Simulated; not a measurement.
Structure: AlB3As4, ordered on the zincblende lattice (P-4m2) with 8 atoms a cell, at its r2SCAN minimum. Around B lie 4 As at 2.11 Å; around As lie 4 B at 2.11 Å; around As lie 2 B at 2.11 Å and 2 Al at 2.38 Å; around Al lie 4 As at 2.38 Å.

Space group P-4m2 (No. 115). a = 3.513 Å, b = 3.513 Å, c = 10.235 Å, α = 90.00°, β = 90.00°, γ = 90.00°

| atom | site | symmetry | x | y | z |
| --- | --- | --- | --- | --- | --- |
| B | 2e | 2mm. | 0.0000 | 0.0000 | 0.7705 |
| As | 2g | 2mm. | 0.0000 | 0.5000 | 0.8853 |
| B | 1b | -4m2 | 0.5000 | 0.5000 | 0.0000 |
| As | 2g | 2mm. | 0.0000 | 0.5000 | 0.3434 |
| Al | 1c | -4m2 | 0.5000 | 0.5000 | 0.5000 |

3 runs of the program on this cell differ in the functional (and in the settings that go with it). Levels are in eV from each run's valence top; v1 is the last filled band, c1 the first empty one.

Run A, mean stress 0.0 GPa (compression positive):

| point | v2 | v1 | c1 | c2 |
| --- | --- | --- | --- | --- |
| Γ | 0.00 | 0.00 | 0.88 | 0.92 |
| X | -2.14 | -0.51 | 1.34 | 2.01 |
| M | -4.24 | -3.84 | 0.99 | 0.99 |

Run B, mean stress -0.5 GPa (compression positive):

| point | v2 | v1 | c1 | c2 |
| --- | --- | --- | --- | --- |
| Γ | 0.00 | 0.00 | 1.33 | 1.40 |
| X | -2.18 | -0.53 | 1.85 | 2.52 |
| M | -4.37 | -3.98 | 1.35 | 1.35 |

Run C, mean stress -0.6 GPa (compression positive):

| point | v2 | v1 | c1 | c2 |
| --- | --- | --- | --- | --- |
| Γ | 0.00 | 0.00 | 2.03 | 2.10 |
| X | -2.19 | -0.55 | 2.53 | 3.21 |
| M | -4.40 | -4.02 | 2.03 | 2.03 |

Q: Match the runs to r2SCAN, HSE06, PBE0.

A: A is r2SCAN, B is HSE06, C is PBE0. In order of the gap: r2SCAN 0.81, HSE06 1.22, PBE0 1.89 eV.

The calculation is spin-unpolarised, and the structure need not be a phase that has been made.

The runs are scalar-relativistic, without spin-orbit coupling.

The stress of a hybrid is loosely converged in these runs.

The meshes of the hybrids are coarse, so their gaps aren't converged to the digits shown.

Wall time of the runs with 8 atoms in the input: PBE band structure, 9.7 s; r2SCAN single point, 14 s; r2SCAN relaxation, 19 s; PBE relaxation, 27 s; HSE06 single point, 54 s; PBE0 single point, 57 s. They ran on 4 threads of Arm Neoverse V2. Launch command: `dft run input.yaml --threads 4 --pin off --max-ram 6451MiB --backend cpu --events-out ev --progress --plain --runs-dir out`. This isn't a like-for-like benchmark. The hosts were shared, so the times are rough. The program was a development build.
